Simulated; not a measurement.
Si5P3: competing structures

Method: DFT PBE, scalar-relativistic, plane waves, PAW. Settings: cutoff 420 eV, Γ-centred meshes spaced at most about 0.3 Å⁻¹, and about 0.25 Å⁻¹ or finer for metals (2π included), Gaussian smearing. No spin polarisation.

Energies over the elements count from the elements' standard structures at the same level, with no fitted energy shifts. The references include black phosphorus.

Temperature and zero-point effects are left out. Only the structures computed here compete, so a lower one can exist. Weakly bound directions are ill-defined at this level, which has no dispersion term (P-3m1), and this can change margins and order among such cells. Kohn–Sham gaps at this level usually fall short of measured ones. In Pm-3m, P-43m an odd number of electrons in the primitive cell allows no gap without spin; a larger cell or a magnetic state could open one. The reference form of P is held partly by dispersion forces, which this level lacks.

Invented guesses were relaxed alike, and ends that match in structure were merged. ΔE counts from the first row. Coordination counts P atoms around Si (those within 1.25 times the shortest such distance or 1.15 times the sum of covalent radii, 1.27 where that leaves under three; the shortest distance is added where it exceeds 1.18 times the sum of covalent radii; a slash parts the counts of unlike sites). The ends were matched against large subsets of the Crystallography Open Database and the Materials Project, so a missing match doesn't prove that a structure is unreported.

```csv
#,reached from,type and space group,atoms,Å³/atom,coordination,ΔE (meV/atom),gap on mesh (eV),in databases
1,a cell proposed by chemical analogy,P-3m1 (No. 164),16,22.5,Si 3/4 from 3.9 Å/3+3 from 3.9 Å,0,0.61,no match
2,random cell,Pm-3m (No. 221),8,15.6,Si 4/6/12 from 3.5 Å,200,0.00,no match
3,a cell proposed by chemical analogy,P-43m (No. 215),8,19.2,Si 3/12 from 3.8 Å,219,0.00,no match
```

The lowest: Space group P-3m1 (No. 164), trigonal, a = 3.622 Å, c = 31.757 Å. Around Si on its first site lie 3 P at 2.31 Å and 1 Si at 2.34 Å; around Si on its second site lie 3 P at 2.31 Å and 1 Si at 2.35 Å; Si on its third site is surrounded by 4 Si at 2.28–2.35 Å; Si on its fourth site has 3 P at 2.31 Å and 1 Si at 2.36 Å; around P on its first site lie 3 Si at 2.31 Å; 3 more sites not described. Its energy over the elements is −0.081 eV/atom. Whether it is stable depends on the other phases of the system, which aren't compared here. An observed structure of this formula, if there is one, may be missing.

Space group P-3m1 (No. 164). a = 3.622 Å, b = 3.622 Å, c = 31.757 Å, α = 90.00°, β = 90.00°, γ = 120.00°
```
atom  site  symmetry       x       y       z
  Si    2c       3m.  0.0000  0.0000  0.9631
  Si    2d       3m.  0.6667  0.3333  0.2270
  Si    2d       3m.  0.6667  0.3333  0.3010
  Si    2d       3m.  0.3333  0.6667  0.4040
  Si    2d       3m.  0.3333  0.6667  0.3295
   P    2d       3m.  0.6667  0.3333  0.9325
   P    2c       3m.  0.0000  0.0000  0.1961
   P    2d       3m.  0.6667  0.3333  0.4350
```

The second: Space group Pm-3m (No. 221), cubic, a = 4.997 Å. Si on a site of symmetry 4/mmm has 2 Si at 2.50 Å and 4 P at 2.50 Å; Si on a site of symmetry m-3m is surrounded by 6 Si at 2.50 Å; Si on a second site of symmetry m-3m has 6 P at 2.50 Å; P has 6 Si at 2.50 Å. Counting P atoms around Si, the first has Si 3/4 from 3.9 Å/3+3 from 3.9 Å and the second has Si 4/6/12 from 3.5 Å. The first holds Si–Si nets (shortest 2.28 Å); the second holds Si–Si bonds in all directions (shortest 2.50 Å). Cells relaxed within their symmetry can be saddle points.

```
Si P
1.0
     4.99724    0.00000    0.00000
     0.00000    4.99724    0.00000
     0.00000    0.00000    4.99724
Si P
5 3
Direct
  0.50000 0.00000 0.00000
  0.00000 0.50000 0.00000
  0.00000 0.00000 0.50000
  0.00000 0.00000 0.00000
  0.50000 0.50000 0.50000
  0.00000 0.50000 0.50000
  0.50000 0.00000 0.50000
  0.50000 0.50000 0.00000
```

Some structure types and database cells were kept out of the candidates from the start, so a known form may be missing.
